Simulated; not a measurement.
An input:

```yaml
crystal:
  lattice:
    - [2.7923319513, 0.0, 0.0]
    - [0.0, 2.7923319513, 0.0]
    - [0.0, 0.0, 2.7923319513]
  atoms:
    - { symbol: Co, position: [0.0, 0.0, 0.0], spin: -1.819 }
    - { symbol: Co, position: [0.5, 0.5, 0.5], spin: -1.819 }
hamiltonian:
  xc: revpbe
  pseudopotentials:
    kind: paw
    paw:
      Co: "pseudopotentials/Co.paw"
basis:
  ecutwfc: 420
  fft_grid_basis: typed
kpoints:
  mp_grid: { grid: [13, 13, 13], shift: [0, 0, 0] }
magnetization:
  spin_polarized: true
scf:
  occupations: { method: fermi_dirac, width: 0.05 }
  lower_state_search: "off"
output:
  stress: true
```

Output

```
Engine: dft, x86_64-unknown-linux-gnu
Pseudopotentials: kind: paw
Pseudopotential: Co, paw, valence charge 17, recommended cutoff 420 eV (normal) 
Functional definition: revPBE
  parameter kappa = 1.245
  parameter beta = 0.06672455060314922
  exchange = pbe_x(kappa = kappa, mu = beta*pi^2/3)
  correlation = pbe_c(beta = beta)
Crystal: 2 atoms, lattice volume = 21.772 Å³
Basis set: ecut = 420 eV, 437 PW (Γ)
Bands: 23, of which v1, the nominal top of the filled ones, is band 17 counted from 1 (16 counted from 0)
Symmetry: 96 space group operations
Space group: Im-3m (ITA 229), of the structure as read, at distance tolerance 2.8e-5 Å
Magnetic group: BNS 229.140 (UNI 1642), of the structure as read, at distance tolerance 2.8e-5 Å
k-points: 84 of 2197
Non-local potential: Co, projectors of the file, l = 0: 3, l = 1: 2, l = 2: 3, l = 3: 1
PAW form: soft (Blöchl's): semilocal exchange-correlation on the pseudo side does not see the compensation charge
PAW frozen core: Co, regenerated for the run's functional, and the local potential with it (the file was generated under x = pbe(κ = 0.804, μ = 0.2195149727645171), c = pbe(β = 0.06672455060314922))
PAW one-centre angular grid: Co, 590 points (default); XC on 64 Gauss nodes
Initial density: superposition of atomic densities (chi_scale 0.1, normalization cell)
Starting moments: Σ|m| = 3.638 μB on 2 of 2 sites
Initial wavefunctions: pseudopotential atomic-orbital guess
Functional: x = revpbe(κ = 1.245, μ = 0.2195149727645171), c = pbe(β = 0.06672455060314922)
iter 1 solved again at ethr=5.11e-4 eV; its pass at ethr=3.10e-3 eV (dr2=1.74e-1 eV) is discarded
SCF iter   1: F=—  HF=-10258.868514 eV  |F-HF|=—  |Δ(HF+E_count)|=         —  Δρ=5.69e-2 (↑5.69e-2 ↓1.94e-2)  dr2=1.74e-1  dr2_m=2.74e-1  M=-3.428 μB ∫|m|=3.482 μB  β_m=1.00  ethr=5.11e-4  ⟨swp⟩=1.0  Hψ=19644  notcnv=0
SCF iter   2: F=—  HF=-10258.922829 eV  |F-HF|=—  |Δ(HF+E_count)|=   5.43e-2  Δρ=2.08e-2 (↑2.08e-2 ↓6.91e-3)  dr2=4.50e-2  dr2_m=2.12e-2  M=-3.408 μB ∫|m|=3.605 μB  β_m=1.00  ethr=5.11e-4  ⟨swp⟩=2.5  Hψ=6492  notcnv=0
SCF iter   3: F=—  HF=-10258.967513 eV  |F-HF|=—  |Δ(HF+E_count)|=   4.47e-2  Δρ=6.94e-3 (↑6.94e-3 ↓5.31e-3)  dr2=4.29e-3  dr2_m=3.16e-3  M=-3.414 μB ∫|m|=3.660 μB  β_m=1.00  ethr=1.32e-4  ⟨swp⟩=2.9  Hψ=6835  notcnv=0  defer=11
SCF iter   4: F=—  HF=-10259.023282 eV  |F-HF|=—  |Δ(HF+E_count)|=   5.58e-2  Δρ=3.26e-3 (↑1.94e-3 ↓3.26e-3)  dr2=4.50e-4  dr2_m=1.09e-3  M=-3.430 μB ∫|m|=3.695 μB  β_m=1.00  ethr=1.26e-5  ⟨swp⟩=2.0  Hψ=7662  notcnv=0  defer=11
SCF iter   5: F=—  HF=-10259.058460 eV  |F-HF|=—  |Δ(HF+E_count)|=   3.52e-2  Δρ=2.85e-3 (↑1.14e-3 ↓2.85e-3)  dr2=5.80e-4  dr2_m=6.47e-4  M=-3.446 μB ∫|m|=3.720 μB  β_m=1.00  ethr=1.32e-6  ⟨swp⟩=2.0  Hψ=7021  notcnv=0  defer=11
SCF iter   6: F=—  HF=-10259.078424 eV  |F-HF|=—  |Δ(HF+E_count)|=   2.00e-2  Δρ=2.24e-3 (↑1.17e-3 ↓2.24e-3)  dr2=3.19e-4  dr2_m=4.44e-4  M=-3.459 μB ∫|m|=3.739 μB  β_m=1.00  ethr=1.32e-6  ⟨swp⟩=2.0  Hψ=6353  notcnv=0  defer=11
SCF iter   7: F=—  HF=-10259.090554 eV  |F-HF|=—  |Δ(HF+E_count)|=   1.21e-2  Δρ=2.57e-3 (↑5.92e-4 ↓2.57e-3)  dr2=1.04e-3  dr2_m=2.42e-4  M=-3.468 μB ∫|m|=3.753 μB  β_m=1.00  ethr=9.38e-7  ⟨swp⟩=2.0  Hψ=6891  notcnv=0  defer=11
SCF iter   8: F=—  HF=-10259.096703 eV  |F-HF|=—  |Δ(HF+E_count)|=   6.15e-3  Δρ=1.18e-3 (↑1.18e-3 ↓1.18e-3)  dr2=2.43e-5  dr2_m=2.46e-4  M=-3.479 μB ∫|m|=3.766 μB  β_m=1.00  ethr=9.38e-7  ⟨swp⟩=2.0  Hψ=7048  notcnv=0  defer=11
SCF iter   9: F=—  HF=-10259.100535 eV  |F-HF|=—  |Δ(HF+E_count)|=   3.83e-3  Δρ=7.72e-4 (↑6.00e-4 ↓7.72e-4)  dr2=4.86e-6  dr2_m=9.08e-5  M=-3.485 μB ∫|m|=3.775 μB  β_m=1.00  ethr=7.14e-8  ⟨swp⟩=2.0  Hψ=6890  notcnv=0  defer=11
SCF iter  10: F=—  HF=-10259.102865 eV  |F-HF|=—  |Δ(HF+E_count)|=   2.33e-3  Δρ=6.10e-4 (↑6.10e-4 ↓4.86e-4)  dr2=2.84e-6  dr2_m=5.80e-5  M=-3.491 μB ∫|m|=3.782 μB  β_m=0.30  ethr=1.43e-8  ⟨swp⟩=2.1  Hψ=6850  notcnv=0  defer=11
Mixer restart at iter 10: flushing history
spin-set hold released at iteration 10 (site moments contracting): the magnetisation degrees of freedom join the quasi-Newton model from the next iteration; the mixer history was flushed
SCF iter  11: F=—  HF=-10259.104414 eV  |F-HF|=—  |Δ(HF+E_count)|=   1.55e-3  Δρ=8.07e-4 (↑8.07e-4 ↓7.04e-4)  dr2=3.67e-6  dr2_m=1.10e-4  M=-3.494 μB ∫|m|=3.787 μB  β_m=0.63  ethr=8.36e-9  ⟨swp⟩=2.1  Hψ=6848  notcnv=0  defer=11
SCF iter  12: F=—  HF=-10259.106246 eV  |F-HF|=—  |Δ(HF+E_count)|=   1.83e-3  Δρ=8.29e-4 (↑8.29e-4 ↓5.02e-4)  dr2=1.33e-5  dr2_m=8.64e-5  M=-3.507 μB ∫|m|=3.804 μB  β_m=0.82  ethr=8.36e-9  ⟨swp⟩=3.0  Hψ=9478  notcnv=0  defer=11
SCF iter  13: F=—  HF=-10259.106327 eV  |F-HF|=—  |Δ(HF+E_count)|=   8.05e-5  Δρ=8.01e-4 (↑8.01e-4 ↓7.07e-4)  dr2=2.60e-4  dr2_m=1.03e-6  M=-3.507 μB ∫|m|=3.806 μB  β_m=0.54  ethr=8.36e-9  ⟨swp⟩=3.1  Hψ=8288  notcnv=0  defer=11  recentre
SCF iter  14: F=—  HF=-10259.106268 eV  |F-HF|=—  |Δ(HF+E_count)|=   5.86e-5  Δρ=4.76e-5 (↑4.76e-5 ↓3.05e-5)  dr2=3.71e-8  dr2_m=2.99e-7  M=-3.508 μB ∫|m|=3.807 μB  β_m=0.77  ethr=2.94e-10  ⟨swp⟩=3.4  Hψ=17928  notcnv=0
SCF iter  15: F=-10259.106268 eV  HF=-10259.106268 eV  |F-HF|=9.45e-9  |Δ(HF+E_count)|=   1.45e-7  Δρ=9.34e-6 (↑7.62e-6 ↓9.34e-6)  dr2=6.34e-9  dr2_m=1.16e-8  M=-3.508 μB ∫|m|=3.807 μB  ethr=1.09e-10  ⟨swp⟩=4.0  Hψ=11306  notcnv=0
SCF 1 converged in 15 iterations: F = -10259.106268 eV  dr2 = 6.34e-9
SCF converged after 15 iterations
Magnetization: -3.5083 μB (15.2459 up, 18.7541 down)
Absolute magnetization: 3.8081 μB (∫|ρ↑−ρ↓|, with the PAW one-centre terms)
Spin contamination: 0.0602 ħ² per cell (⟨S²⟩ above its minimum at these occupations)
Per-site moments (μB) at R_I (Å): [(-1.8238438156826486, 0.9975200423202184), (-1.8238438156826482, 0.9975200423202184)]
Free energy (F): -10259.106268 eV
Harris-Foulkes:  -10259.106268 eV  (|F-HF|=9.45e-9)
Internal energy: -10259.081730 eV  (E = F + TS)
E sigma→0 (E₀):  -10259.093999 eV
Entropy (-TS):   -0.024538 eV (-12.269 meV/atom)
Fermi energy:    19.110840 eV
--- Per-component energies (eV) ---
  E_band       = -488.875779
  E_kinetic    = 906.149595
  E_local      = -5671.165677  (includes V_loc(G=0)·N_el)
  E_nonlocal   = 907.867169
  E_hartree    = 2377.369257
  E_xc         = -318.187483
  E_vxc        = -410.133341  (∫ρ·V_xc dr)
  E_paw        = -3037.388157  (= ΣΔE_a)
  E_vpaw       = -976.324702  (= ΣTr[D̂ρ^β])
  E_aug_tail   = 0.000172  (compensation charges beyond the density's cutoff)
  E_ewald      = -5423.660698
  E_core_change = -0.065908  (= ΣΔE_core)
  E_smearing   = -0.024538  (= −TS)
  E_closure    = -0.000000  (closes the sum)
  Σ components = -10259.106268   (vs F -10259.106268, Δ=0.00e0)
--- Stress (GPa, compression-positive) ---
        8.501392       0.000000      -0.000000
        0.000000       8.501392       0.000000
        0.000000       0.000000       8.501392
  P = ⅓ Tr σ = 8.5014 GPa (85.014 kbar)
```

Command:

```sh
dft run input.yaml --threads 2 --pin off --max-ram 5120MiB --backend cpu --events-out ev --progress --plain --runs-dir out
```

On 2 threads of Intel(R) Xeon(R) Platinum 8559C (Emerald Rapids) (shared host) this took about 2.6 s of wall time and 4.7 s of CPU time.
